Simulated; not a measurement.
What a trial cell of TaGa₃ relaxes into

Computed with DFT PBE, scalar-relativistic, plane waves, PAW. Cutoff 420 eV, Γ-centred k mesh, Gaussian smearing, no spin polarisation in the final step.

The start puts TaGa₃ on the A15 structure type (Pm-3n, No. 223), with Ta in place of Si, Ga in place of Cr, at a guessed volume.

```xyz
8
Lattice="5.0244 0.0000 0.0000 0.0000 5.0244 0.0000 0.0000 0.0000 5.0244" Properties=species:S:1:pos:R:3 pbc="T T T"
Ta    0.0000    0.0000    0.0000
Ta    2.5122    2.5122    2.5122
Ga    0.0000    2.5122    1.2561
Ga    0.0000    2.5122    3.7683
Ga    1.2561    0.0000    2.5122
Ga    3.7683    0.0000    2.5122
Ga    2.5122    3.7683    0.0000
Ga    2.5122    1.2561    0.0000
```

Cell and atoms relax at zero pressure; the relaxation can't lower the symmetry of the start. After a coarse first stage the cell is made exact in the group found at 0.06 Å.

Energies over the elements count from the elements' standard structures at the same level, with no empirical corrections.

(1) Describe the relaxed structure.

(2) What are its volume, energy, density and gap?

## Answers

(1) It keeps Pm-3n (No. 223). The result has the A15 structure. Conventional cell: a = 5.136 Å. Around Ta lie 12 Ga at 2.87 Å; Ga has 2 Ga at 2.57 Å, 4 Ta at 2.87 Å and 8 Ga at 3.14 Å.

```
Ta Ga
1.0
     5.13571    0.00000    0.00000
     0.00000    5.13571    0.00000
     0.00000    0.00000    5.13571
Ta Ga
2 6
Direct
  0.00000 0.00000 0.00000
  0.50000 0.50000 0.50000
  0.00000 0.50000 0.25000
  0.00000 0.50000 0.75000
  0.25000 0.00000 0.50000
  0.75000 0.00000 0.50000
  0.50000 0.75000 0.00000
  0.50000 0.25000 0.00000
```

(2) The volume per atom is 16.93 Å³. The density is 9.56 g/cm³, the energy over the elements is 0.10 eV/atom and the gap on the 8×8×8 mesh is 0 eV (a metal).

The final run used a 8×8×8 mesh on its 8-atom cell and 0.10 eV smearing. The k mesh leaves about 4 meV/atom of noise in metals. Spin–orbit coupling is left out. A structure relaxed within its symmetry needn't be a true minimum. The steps took roughly 2.1 core-minutes in all.